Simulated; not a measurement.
# Settings compared: HgHBr

The input file (plane waves):

```yaml
crystal:
  lattice:
    - [3.953513, 0.023841, -0.033206]
    - [0.023841, 3.999943, -0.03656]
    - [-0.063743, -0.070181, 7.701153]
  atoms:
    - { symbol: H, position: [0.999882, 0.477422, 0.179067] }
    - { symbol: H, position: [0.513772, 0.003694, 0.816137] }
    - { symbol: Br, position: [0.001586, 0.51416, 0.620842] }
    - { symbol: Br, position: [0.517641, 0.995825, 0.393315] }
    - { symbol: Hg, position: [0.999299, 0.000881, 0.006271] }
    - { symbol: Hg, position: [0.529153, 0.502677, 0.005061] }
kpoints:
  mp_grid: { grid: [5, 5, 3], shift: [0.0, 0.5, 0.5] }
magnetization:
  spin_polarized: true
scf:
  occupations: { method: fermi_dirac, width: 0.0365 }
hamiltonian:
  pseudopotentials: { kind: paw }
  xc: pbesol
basis:
  ecutwfc: 420
total_charge: -1.0
output:
  forces: true
  stress: true
  eigenvalues: true
```

The command:

```bash
dft run input.yaml --threads 1 --pin off --max-ram 2560MiB --backend cpu --events-out ev --progress --plain --runs-dir out
```

Origin of the cell: a cell with some sites substituted, so it need not be a known compound.

Output of this run (shortened):

```
Pseudopotentials: kind: paw
Pseudopotential: H, paw, valence charge 1, recommended cutoff 420 eV (normal), H.paw
Pseudopotential: Br, paw, valence charge 7, recommended cutoff 420 eV (normal), Br.paw
Pseudopotential: Hg, paw, valence charge 20, recommended cutoff 420 eV (normal), Hg.paw
Functional definition: PBEsol
  exchange = pbesol_x
  correlation = pbesol_c
Crystal: 6 atoms, lattice volume = 121.762 Å³
Basis set: ecut = 420 eV, 2399 PW (Γ), exchange–correlation on 54×54×108 points (8 copies of the dense FFT grid, shifted against one another)
Bands: 35, of which v1, the nominal top of the filled ones, is band 29 counted from 1 (28 counted from 0)
Symmetry: 1 space group operations
Space group: P1 (ITA 1), of the structure as read, at distance tolerance 5.0e-5 Å
k-points: 38 of 75 (time reversal used)
[… 7 lines left out …]
Initial density: superposition of atomic densities (chi_scale 0.1, normalization cell, long waves 6 % of neutral atoms scaled as one to the charged cell's electrons (reshape's long-wave potential 1.06 eV rms, cloud 2.52 Å wide))
Functional: x = pbesol(κ = 0.804, μ = 0.123457), c = pbesol(β = 0.046)
SCF iter   1: F=—  HF=-32831.031622 eV  Δρ=2.76e-2  dr2=5.42e0  dr2_m=0.00e0  M=0.000 μB ∫|m|=0.000 μB  defer=1
SCF iter   2: F=—  HF=-32830.094222 eV  Δρ=1.60e-2  dr2=1.91e0  dr2_m=0.00e0  M=0.000 μB ∫|m|=0.000 μB  defer=40
SCF iter   3: F=—  HF=-32827.704489 eV  Δρ=2.77e-2  dr2=3.85e0  dr2_m=6.21e-1  M=3.466 μB ∫|m|=3.472 μB  defer=40
SCF iter   4: F=—  HF=-32829.219513 eV  Δρ=1.37e-2  dr2=4.78e-1  dr2_m=1.43e-1  M=1.540 μB ∫|m|=1.551 μB  defer=17
SCF iter   5: F=—  HF=-32829.345556 eV  Δρ=1.06e-2  dr2=4.36e-2  dr2_m=1.06e-1  M=0.974 μB ∫|m|=0.992 μB  defer=53
[… 5 lines left out …]
SCF iter  11: F=—  HF=-32829.532517 eV  Δρ=1.48e-4  dr2=1.51e-5  dr2_m=1.73e-5  M=0.018 μB ∫|m|=0.043 μB  defer=89
SCF iter  12: F=—  HF=-32829.532669 eV  Δρ=1.59e-5  dr2=2.57e-6  dr2_m=2.83e-12  M=0.000 μB ∫|m|=0.000 μB  defer=80
SCF iter  13: F=—  HF=-32829.532669 eV  Δρ=7.71e-6  dr2=6.98e-7  dr2_m=1.56e-12  M=0.000 μB ∫|m|=0.000 μB  defer=80
SCF iter  14: F=—  HF=-32829.532668 eV  Δρ=3.79e-6  dr2=2.68e-7  dr2_m=6.49e-13  M=0.000 μB ∫|m|=0.000 μB  defer=80
SCF iter  15: F=-32829.532668 eV  HF=-32829.532668 eV  Δρ=9.93e-7  dr2=8.48e-9  dr2_m=1.76e-13  M=0.000 μB ∫|m|=0.000 μB
SCF 1 converged in 15 iterations: F = -32829.532668 eV  dr2 = 8.48e-9
SCF converged after 15 iterations
Magnetization: 0.0000 μB (28.5000 up, 28.5000 down)
Absolute magnetization: 0.0000 μB (∫|ρ↑−ρ↓|, with the PAW one-centre terms)
Spin contamination: 0.0000 ħ² per cell (⟨S²⟩ above its minimum at these occupations)
Per-site moments (μB) at R_I (Å): [(-1.110e-7, 0.939467), (3.569e-7, 0.987895), (4.459e-8, 1.285712), (-2.294e-8, 1.328132), (2.689e-8, 0.950726), (1.325e-8, 0.939467)]
Free energy (F): -32829.532668 eV
Harris-Foulkes:  -32829.532668 eV  (|F-HF|=4.19e-9)
Internal energy: -32829.516688 eV  (E = F + TS)
E sigma→0 (E₀):  -32829.524678 eV
Entropy (-TS):   -0.015981 eV (-2.663 meV/atom)
Fermi energy:    6.963097 eV
--- Per-component energies (eV) ---
  E_band       = -1072.897748
  E_kinetic    = 1508.473816
  E_local      = -9540.459456  (includes V_loc(G=0)·N_el)
  E_nonlocal   = 298.710093
  E_hartree    = 4167.920190
  E_xc         = -983.729444
  E_vxc        = -760.737055  (∫ρ·V_xc dr)
  E_paw        = -24009.777525  (= ΣΔE_a)
  E_vpaw       = -914.727031  (= ΣTr[D̂ρ^β])
  E_aug_tail   = 0.000022  (compensation charges beyond the density's cutoff)
  E_ewald      = -4271.496227
  E_core_change = 0.841843  (= ΣΔE_core)
  E_smearing   = -0.015981  (= −TS)
[… 4 lines left out …]
  atom   2  H      0.117776     0.216099     0.792280
  atom   3  Br     0.091118    -0.021120     1.134248
  atom   4  Br    -0.099573     0.034647    -1.100833
  atom   5  Hg     0.661491     0.082397     0.027903
  atom   6  Hg    -0.583881     0.024985    -0.004110
  max |Σ_I F_I| component: 7.43e-5 eV/Å
--- Stress (GPa, compression-positive) ---
        4.825769       0.152732      -1.039121
        0.152732       3.643740      -1.386739
       -1.039121      -1.386739      -5.885265
  P = ⅓ Tr σ = 0.8614 GPa (8.614 kbar)
```

The same input was run again with these changes:

1. `scf.occupations.method` fermi_dirac → gaussian; `scf.occupations.width` 0.0365 → 0.1; `magnetization` { spin_polarized: true } → { spin_polarized: true } (starts: small); `scf.mixing.algorithm` default → broyden; `scf.mixing.beta` default → 0.5; `scf.mixing.ndim` default → 2; typed moments: H1 0.2, H2 0.2, Br3 0.2, Br4 0.2, Hg5 0.2, Hg6 0.2
2. `scf.algorithm` default → direct_min
3. `kpoints.mp_grid.shift` [0.0, 0.5, 0.5] → [0.5, 0.5, 0.5]
4. `scf.occupations.width` 0.0365 → default; `scf.occupations.method` fermi_dirac → tetrahedron_uncorrected

| run | end | SCF iterations | P (GPa) | max force component (eV/Å) | moment (μB) | ΔE(σ→0) (meV/atom) |
| --- | --- | --- | --- | --- | --- | --- |
| base | converged | 15 | – | 1.134 | 0.00 | 0 |
| 1 | converged | 22 | – | 1.131 | 0.00 | -0.01 |
| 2 | converged | 11 | – | 1.134 | 0.00 | 0.00 |
| 3 | converged | 14 | – | 1.152 | 0.00 | -5.59 |
| 4 | converged | 15 | – | 1.093 | 0.00 | 10.05 |

Energies are compared only where functional, datasets, charge and starting cell are the same.

Caveats of the base run: charged cell with a uniform background, whose pressure depends on convention; no moments, though an odd count or open d shells may carry them; no spin-orbit coupling, though heavy elements are present; spin is on but no moment was typed; the k mesh is coarse if the cell is a metal.

Run 1: a starting moment was lost.

Time of the base run: 59 s on 1 thread of Arm Neoverse V1 (shared host), peak memory 0.47 GiB, from the program's own first density.
